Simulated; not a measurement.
All numbers below come from an electronic-structure code, DFT PBE, scalar-relativistic, plane waves, PAW. Settings: cutoff 420 eV, Γ-centred meshes spaced at most about 0.3 Å⁻¹, and about 0.25 Å⁻¹ or finer for metals (2π included), Gaussian smearing. No spin polarisation in the final relaxations.

These are static total energies at zero pressure. All come from trial cells, and lower structures may exist.

**Question.** Which of these relaxed structures of ZnCd₂Te₃ is the lowest in energy?
A.

```cif
data_structure
_symmetry_space_group_name_H-M 'P3m1'
_symmetry_Int_Tables_number 156
_cell_length_a 4.5713
_cell_length_b 4.5713
_cell_length_c 11.2575
_cell_angle_alpha 90.000
_cell_angle_beta 90.000
_cell_angle_gamma 120.000
_cell_volume 203.73
loop_
_atom_site_label
_atom_site_type_symbol
_atom_site_symmetry_multiplicity
_atom_site_Wyckoff_symbol
_atom_site_fract_x
_atom_site_fract_y
_atom_site_fract_z
_atom_site_occupancy
Zn1 Zn 1 b 0.33333 0.66667 0.66750 1
Cd1 Cd 1 a 0.00000 0.00000 0.99211 1
Cd2 Cd 1 c 0.66667 0.33333 0.33790 1
Te1 Te 1 c 0.66667 0.33333 0.08462 1
Te2 Te 1 b 0.33333 0.66667 0.42969 1
Te3 Te 1 a 0.00000 0.00000 0.73818 1
```

B.

```cif
data_structure
_symmetry_space_group_name_H-M 'P-3m1'
_symmetry_Int_Tables_number 164
_cell_length_a 4.2394
_cell_length_b 4.2394
_cell_length_c 10.4511
_cell_angle_alpha 90.000
_cell_angle_beta 90.000
_cell_angle_gamma 120.000
_cell_volume 162.66
loop_
_atom_site_label
_atom_site_type_symbol
_atom_site_symmetry_multiplicity
_atom_site_Wyckoff_symbol
_atom_site_fract_x
_atom_site_fract_y
_atom_site_fract_z
_atom_site_occupancy
Zn1 Zn 1 a 0.00000 0.00000 0.00000 1
Cd1 Cd 2 d 0.33333 0.66667 0.67243 1
Te1 Te 1 b 0.00000 0.00000 0.50000 1
Te2 Te 2 d 0.33333 0.66667 0.15245 1
```

**Answer.** A. It has Zn and Cd ordered on zinc blende sites, space group P3m1 (No. 156); the next, B, with Zn and Cd ordered on rock salt sites, space group P-3m1 (No. 164), lies 211 meV/atom higher. Counting Te atoms around Cd and Zn (those within 1.25 times the shortest such distance or 1.15 times the sum of covalent radii), the lowest has Zn 4, Cd 4 and the next has Zn 6, Cd 6.

Spin–orbit coupling, which can matter for Te, is left out. Cells relaxed within their symmetry can be saddle points. Some types were kept out of the candidates beforehand, so the set may lack a known form.

Of two of the runs behind this (PBE cell relaxation; inputs of 6 atoms), the shorter took 3.1 min of wall time and the longer 5.1 min, on one thread of Arm Neoverse V2. Launch command: `dft run input.yaml --threads 1 --pin off --max-ram 2560MiB --backend cpu --events-out ev --progress --plain --runs-dir out`. The hosts were shared, so the times are rough. The program was a development build.
